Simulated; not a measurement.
The calculation used DFT PBE, scalar-relativistic, plane waves, PAW. All cells share a 420 eV cutoff and Γ-centred k meshes spaced at most about 0.3 Å⁻¹ (about 0.25 or finer for metals, 2π included). Cells run with spin keep no moment; the others have no spin polarisation.

These are static total energies at zero pressure.

Two relaxed structures of Ti₃WN₄:

A.

```
CELL_PARAMETERS angstrom
3.02477 0.00000 0.00000
0.00000 3.02477 0.00000
0.00000 0.00000 8.52231
ATOMIC_POSITIONS crystal
Ti 0.00000 0.00000 0.75204
Ti 0.50000 0.50000 0.00000
Ti 0.00000 0.00000 0.24796
W 0.50000 0.50000 0.50000
N 0.00000 0.00000 0.00000
N 0.50000 0.50000 0.24674
N 0.00000 0.00000 0.50000
N 0.50000 0.50000 0.75326
```

B.

```
CELL_PARAMETERS angstrom
4.26883 0.00000 0.00000
0.00000 4.26883 0.00000
0.00000 0.00000 4.26883
ATOMIC_POSITIONS crystal
Ti 0.00000 0.00000 0.50000
Ti 0.50000 0.00000 0.00000
Ti 0.00000 0.50000 0.00000
W 0.50000 0.50000 0.50000
N 0.50000 0.50000 0.00000
N 0.00000 0.50000 0.50000
N 0.50000 0.00000 0.50000
N 0.00000 0.00000 0.00000
```

Task: Which arrangement of the elements on these sites is preferred, and by what margin?

Result: B is lower, by 19 meV/atom. The two share one framework of sites and differ in which element sits where. A has Ti and W ordered on rock salt sites, space group P4/mmm (No. 123), 9.7 Å³/atom and no gap on its mesh; B has Ti and W ordered on rock salt sites, space group Pm-3m (No. 221), 9.7 Å³/atom and no gap. Counting N atoms around Ti and W (those within 1.25 times the shortest such distance or 1.15 times the sum of covalent radii), A and B both have Ti 6, W 6. Both come from invented guesses. The lowest form computed isn't among them: it has Ti and W ordered on rock salt sites, space group I4/mmm (No. 139), 9.7 Å³/atom and lies 5 meV/atom below the best shown.

For metals, differences of a few meV/atom aren't resolved. Spin–orbit coupling, which can matter for W, is left out. Cells relaxed within their symmetry can be saddle points.
